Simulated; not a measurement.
An input:

```yaml
crystal:
  lattice:
    - [3.9878314185, 0.0, 0.0]
    - [-1.9939157092, 3.4535633144, 0.0]
    - [0.0, 0.0, 2.4265037372]
  atoms:
    - { symbol: Ni, position: [1.0, 1.0, 0.0], spin: 0.783 }
    - { symbol: Ni, position: [0.3333333333, 0.6666666667, 0.5], spin: 0.791 }
    - { symbol: Ni, position: [0.6666666667, 0.3333333333, 0.5], spin: 0.791 }
hamiltonian:
  xc: r2scan
  pseudopotentials:
    kind: paw
    paw:
      Ni: "pseudopotentials/Ni.paw"
basis:
  ecutwfc: 500
  fft_grid_basis: typed
kpoints:
  mp_grid: { grid: [10, 10, 15], shift: [0, 0, 0] }
magnetization:
  spin_polarized: true
scf:
  occupations: { method: fermi_dirac, width: 0.05 }
  lower_state_search: "off"
output:
  stress: true
```

and its output:

```
Engine: dft, x86_64-unknown-linux-gnu
Pseudopotentials: kind: paw
Pseudopotential: Ni, paw, valence charge 18, recommended cutoff 500 eV (meta_gga) 
Functional definition: r2SCAN
  parameter k0 = 0.174
  parameter k1 = 0.065
  parameter a1 = 4.9479
  exchange = r2scan_x(k0 = k0, k1 = k1, a1 = a1)
  correlation = r2scan_c
Crystal: 3 atoms, lattice volume = 33.418 Å³
Basis set: ecut = 500 eV, 903 PW (Γ), exchange–correlation on 120×120×72 points (64 copies of the dense FFT grid, shifted against one another)
Bands: 34, of which v1, the nominal top of the filled ones, is band 27 counted from 1 (26 counted from 0)
Symmetry: 24 space group operations
Space group: P6/mmm (ITA 191), of the structure as read, at distance tolerance 3.2e-5 Å
Magnetic group: BNS 191.233 (UNI 1463), of the structure as read, at distance tolerance 3.2e-5 Å
k-points: 112 of 1500
Non-local potential: Ni, projectors of the file, l = 0: 3, l = 1: 2, l = 2: 3, l = 3: 1
PAW form: soft (Blöchl's): semilocal exchange-correlation on the pseudo side does not see the compensation charge
PAW frozen core: Ni, regenerated for the run's functional (the file was generated under x = pbe(κ = 0.804, μ = 0.2195149727645171), c = pbe(β = 0.06672455060314922))
PAW one-centre angular grid: Ni, 590 points (default); XC on 160 Gauss nodes
Initial density: superposition of atomic densities (chi_scale 0.1, normalization cell)
Starting moments: Σ|m| = 2.365 μB on 3 of 3 sites
Initial wavefunctions: pseudopotential atomic-orbital guess
Functional: x = r2scan, c = r2scan; τ floored in thin density (d = 2e-4 eV/Å³)
iter 1 solved again at ethr=1.44e-3 eV; its pass at ethr=3.10e-3 eV (dr2=7.78e-1 eV) is discarded
SCF iter   1: F=-17534.970996 eV  HF=-17535.070925 eV  |F-HF|=9.99e-2  |Δ(HF+E_count)|=         —  Δρ=3.98e-2 (↑3.98e-2 ↓3.11e-2)  dr2=7.75e-1  dr2_τ=2.07e-2  dr2_m=5.77e-2  M=2.062 μB ∫|m|=2.176 μB  β_m=0.30  ethr=1.44e-3  ⟨swp⟩=1.0  Hψ=36961  notcnv=0
SCF iter   2: F=-17534.871551 eV  HF=-17535.321335 eV  |F-HF|=4.50e-1  |Δ(HF+E_count)|=   2.50e-1  Δρ=4.04e-2 (↑2.49e-2 ↓4.04e-2)  dr2=6.92e-1  dr2_τ=3.59e-3  dr2_m=1.10e-1  M=2.066 μB ∫|m|=2.229 μB  β_m=0.30  ethr=1.44e-3  ⟨swp⟩=3.8  Hψ=14262  notcnv=0  κ⁻¹=1.0e0(r=1)
SCF iter   3: F=-17533.486836 eV  HF=-17535.396220 eV  |F-HF|=1.91e0  |Δ(HF+E_count)|=   7.49e-2  Δρ=7.06e-2 (↑1.84e-2 ↓7.06e-2)  dr2=2.11e0  dr2_τ=4.91e-3  dr2_m=2.76e-1  M=2.133 μB ∫|m|=2.349 μB  β_m=0.30  ethr=1.28e-3  ⟨swp⟩=2.4  Hψ=11039  notcnv=0  defer=49  κ⁻¹=4.5e-2(r=2)
SCF iter   4: F=-17535.363809 eV  HF=-17535.364308 eV  |F-HF|=4.99e-4  |Δ(HF+E_count)|=   3.19e-2  Δρ=1.43e-2 (↑1.43e-2 ↓1.08e-2)  dr2=5.48e-2  dr2_τ=6.90e-4  dr2_m=2.87e-2  M=2.102 μB ∫|m|=2.358 μB  β_m=1.00  ethr=1.28e-3  ⟨swp⟩=2.0  Hψ=10979  notcnv=0  defer=242  κ⁻¹=1.6e-4(r=3)
...
SCF iter  17: F=-17535.424396 eV  HF=-17535.424138 eV  |F-HF|=2.58e-4  |Δ(HF+E_count)|=   2.73e-4  Δρ=7.91e-4 (↑2.95e-4 ↓7.91e-4)  dr2=6.44e-5  dr2_τ=5.94e-7  dr2_m=4.30e-5  M=2.162 μB ∫|m|=2.654 μB  β_m=1.20  ethr=6.17e-7  ⟨swp⟩=2.0  Hψ=14197  notcnv=0  defer=246  κ⁻¹=3.3e-6(r=8)
SCF iter  18: F=-17535.424509 eV  HF=-17535.424601 eV  |F-HF|=9.22e-5  |Δ(HF+E_count)|=   4.63e-4  Δρ=1.04e-3 (↑1.07e-4 ↓1.04e-3)  dr2=2.25e-4  dr2_τ=7.92e-7  dr2_m=8.97e-5  M=2.165 μB ∫|m|=2.656 μB  β_m=1.20  ethr=1.19e-7  ⟨swp⟩=2.2  Hψ=13888  notcnv=0  defer=246  κ⁻¹=1.2e-4(r=8)
SCF iter  19: F=-17535.424674 eV  HF=-17535.424664 eV  |F-HF|=1.03e-5  |Δ(HF+E_count)|=   6.23e-5  Δρ=3.74e-4 (↑3.76e-5 ↓3.74e-4)  dr2=3.48e-5  dr2_τ=1.03e-7  dr2_m=1.23e-5  M=2.165 μB ∫|m|=2.656 μB  β_m=1.20  ethr=1.19e-7  ⟨swp⟩=2.1  Hψ=11872  notcnv=0  defer=246  κ⁻¹=1.5e-5(r=8)
SCF iter  20: F=-17535.424700 eV  HF=-17535.424672 eV  |F-HF|=2.81e-5  |Δ(HF+E_count)|=   8.08e-6  Δρ=1.26e-4 (↑2.60e-5 ↓1.26e-4)  dr2=3.43e-6  dr2_τ=1.54e-8  dr2_m=1.60e-6  M=2.164 μB ∫|m|=2.655 μB  β_m=1.20  ethr=6.45e-8  ⟨swp⟩=1.1  Hψ=7391  notcnv=0  defer=246  κ⁻¹=1.2e-5(r=8)
SCF iter  21: F=-17535.424703 eV  HF=-17535.424697 eV  |F-HF|=5.79e-6  |Δ(HF+E_count)|=   2.50e-5  Δρ=1.51e-4 (↑1.69e-5 ↓1.51e-4)  dr2=6.01e-6  dr2_τ=1.44e-8  dr2_m=2.05e-6  M=2.165 μB ∫|m|=2.656 μB  β_m=1.20  ethr=6.35e-9  ⟨swp⟩=2.1  Hψ=13247  notcnv=0  defer=246  κ⁻¹=6.1e-6(r=8)
SCF iter  22: F=-17535.424705 eV  HF=-17535.424706 eV  |F-HF|=4.13e-7  |Δ(HF+E_count)|=   8.86e-6  Δρ=1.19e-4 (↑8.47e-6 ↓1.19e-4)  dr2=3.80e-6  dr2_τ=9.30e-9  dr2_m=1.20e-6  M=2.166 μB ∫|m|=2.657 μB  β_m=1.20  ethr=6.35e-9  ⟨swp⟩=2.0  Hψ=12534  notcnv=0  defer=246  κ⁻¹=1.8e-6(r=8)
SCF iter  23: F=-17535.424709 eV  HF=-17535.424708 eV  |F-HF|=1.69e-7  |Δ(HF+E_count)|=   2.74e-6  Δρ=2.67e-5 (↑5.60e-6 ↓2.67e-5)  dr2=2.45e-7  dr2_τ=4.73e-10  dr2_m=4.56e-8  M=2.166 μB ∫|m|=2.658 μB  β_m=1.20  ethr=6.35e-9  ⟨swp⟩=2.0  Hψ=11265  notcnv=0  defer=246  κ⁻¹=1.2e-6(r=8)
SCF iter  24: F=-17535.424709 eV  HF=-17535.424709 eV  |F-HF|=1.24e-7  |Δ(HF+E_count)|=   2.36e-7  Δρ=1.07e-5 (↑3.83e-6 ↓1.07e-5)  dr2=3.45e-8  dr2_τ=9.65e-11  dr2_m=7.50e-9  M=2.166 μB ∫|m|=2.657 μB  β_m=1.20  ethr=1.85e-10  ⟨swp⟩=3.6  Hψ=31050  notcnv=0  κ⁻¹=1.5e-7(r=8)
SCF iter  25: F=-17535.424709 eV  HF=-17535.424709 eV  |F-HF|=2.91e-8  |Δ(HF+E_count)|=   1.34e-7  Δρ=2.97e-6 (↑2.30e-6 ↓2.97e-6)  dr2=3.32e-9  dr2_τ=1.64e-11  dr2_m=5.73e-10  M=2.166 μB ∫|m|=2.657 μB  ethr=6.39e-11  ⟨swp⟩=4.4  Hψ=27246  notcnv=0
SCF 1 converged in 25 iterations: F = -17535.424709 eV  dr2 = 3.32e-9
this state was not tested for a lower state beside it, because the mixer in use, unlike msr1, does not test its closes by its own steps (another_mixer; see scf.mixing.algorithm and scf.lower_state_search)
SCF converged after 25 iterations
Magnetization: 2.1658 μB (28.0829 up, 25.9171 down)
Absolute magnetization: 2.6605 μB (∫|ρ↑−ρ↓|, with the PAW one-centre terms)
Spin contamination: 0.0659 ħ² per cell (⟨S²⟩ above its minimum at these occupations)
Per-site moments (μB) at R_I (Å): [(0.7861531370880698, 1.0009327915950001), (0.8018642657455478, 0.9497299114642259), (0.8018642657455476, 0.9497299114642259)]
Free energy (F): -17535.424709 eV
Harris-Foulkes:  -17535.424709 eV  (|F-HF|=2.91e-8)
Internal energy: -17535.392646 eV  (E = F + TS)
E sigma→0 (E₀):  -17535.408677 eV
Entropy (-TS):   -0.032063 eV (-10.688 meV/atom)
Fermi energy:    17.535029 eV
--- Per-component energies (eV) ---
  E_band       = -955.435543
  E_kinetic    = 844.732421
  E_local      = -10479.645100  (includes V_loc(G=0)·N_el)
  E_nonlocal   = 1924.070591
  E_hartree    = 4382.145030
  E_xc         = -235.044657
  E_vxc        = -348.870221  (∫ρ·V_xc dr)
  E_paw        = -4934.962003  (= ΣΔE_a)
  E_vpaw       = -1685.852919  (= ΣTr[D̂ρ^β])
  E_aug_tail   = 0.000703  (compensation charges beyond the density's cutoff)
  E_vtau       = 25.843629  (kinetic-family band-sum trace: ∫τ·v_τ [+ j·A + Jᵃ·Aᵃ] dr)
  E_ewald      = -9035.789425
  E_core_change = -0.900206  (= ΣΔE_core)
  E_smearing   = -0.032063  (= −TS)
  E_closure    = -0.000000  (closes the sum)
  Σ components = -17535.424709   (vs F -17535.424709, Δ=0.00e0)
--- Stress (GPa, compression-positive) ---
       -7.396425      -0.000000       0.000000
        0.000000      -7.396425       0.000000
        0.000000       0.000000      -7.127488
  P = ⅓ Tr σ = -7.3068 GPa (-73.068 kbar)
```

Launched by

```sh
dft run input.yaml --threads 1 --pin off --max-ram 3584MiB --backend cpu --events-out ev --progress --plain --runs-dir out
```

On 1 thread of Intel(R) Xeon(R) Platinum 8259CL CPU @ 2.50GHz (Skylake/Cascade Lake) (shared host) this took about 94 s of wall time and 93 s of CPU time.
